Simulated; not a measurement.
These are results of DFT PBE, scalar-relativistic, plane waves, PAW, and for the lanthanide a 4f-in-core norm-conserving potential, in the program, not measurements. Settings: cutoff 690 eV, Γ-centred meshes spaced at most about 0.3 Å⁻¹, and about 0.25 Å⁻¹ or finer for metals (2π included), Gaussian smearing. No spin polarisation.

Temperature and zero-point effects are left out.

**Question.** Which of these relaxed structures of HoNb₂As₃ is the lowest in energy?
A.

```xyz
6
Lattice="3.6580 0.0000 0.0000 0.0000 3.6580 0.0000 0.0000 0.0000 9.1283" Properties=species:S:1:pos:R:3 pbc="T T T"
Ho    0.0000    0.0000    0.0000
Nb    1.8290    1.8290    7.0226
Nb    1.8290    1.8290    2.1057
As    0.0000    0.0000    6.2132
As    0.0000    0.0000    2.9151
As    1.8290    1.8290    4.5641
```

B.

```xyz
6
Lattice="3.9377 0.0000 0.0000 0.0000 3.9377 0.0000 0.0000 0.0000 9.3381" Properties=species:S:1:pos:R:3 pbc="T T T"
Ho    0.0000    0.0000    1.5813
Nb    1.9689    0.0000    6.3037
Nb    0.0000    1.9689    6.3037
As    0.0000    0.0000    8.1392
As    1.9689    0.0000    3.6785
As    0.0000    1.9689    3.6785
```

C.

```xyz
6
Lattice="-2.7101 2.7101 4.9436 2.7101 -2.7101 4.9436 2.7101 2.7101 -4.9436" Properties=species:S:1:pos:R:3 pbc="T T T"
Ho    0.0000    0.0000    4.9436
Nb    0.0000    2.7101    2.4718
Nb    2.7101    0.0000    2.4718
As    0.0000    2.7101    0.0000
As    2.7101    0.0000    0.0000
As    0.0000    0.0000    0.0000
```

**Answer.** A. The next of these, B, lies 86 meV/atom higher. Forms: A P4/mmm; B P4mm; C I4/mmm. Counting As atoms around Ho and Nb (those within 1.25 times the shortest such distance or 1.15 times the sum of covalent radii, 1.27 where that leaves under three; a plus sign parts nearer from farther groups): A has Ho 2, Nb 1+4; B has Ho 5, Nb 3; C has Ho 4, Nb 2. All come from invented guesses.

Cells relaxed within their symmetry can be saddle points. Some candidate types were left out of the draw beforehand, so a known form may be missing.

The lanthanide is trivalent by construction, without f bands, f moments or other valences.
